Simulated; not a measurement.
**Relaxing copper (diamond)**

All numbers below come from DFT, RPBE, plane waves (420 eV) with PAW, scalar-relativistic. The PAW files were generated under PBE, with cores re-solved for the functional.

k-point mesh 11×11×11, Fermi-Dirac smearing 0.1 eV, no spin polarisation. Cell and atoms relax.

Starting structure:

```yaml
crystal:
  lattice:
    - [0.00000, 2.51687, 2.51687]
    - [2.51687, 0.00000, 2.51687]
    - [2.51687, 2.51687, 0.00000]
  atoms:
    - { symbol: Cu, position: [0.12500, 0.12500, 0.12500] }
    - { symbol: Cu, position: [0.87500, 0.87500, 0.87500] }
```

Problem. What cell does the relaxation end in?

Solution. Fd-3m with a = 5.445 Å; 20.18 Å³ per atom against 15.94 at the start (26.6 %).

Problem. How much energy does the relaxation gain?

Solution. 201.5 meV per atom.

Cost: the RPBE relaxation behind this (2 atoms in its input) took 10 s (wall time) on 2 threads of Intel Xeon Platinum 8375C (Ice Lake). The host was shared, so the time is rough. The program was a development build.
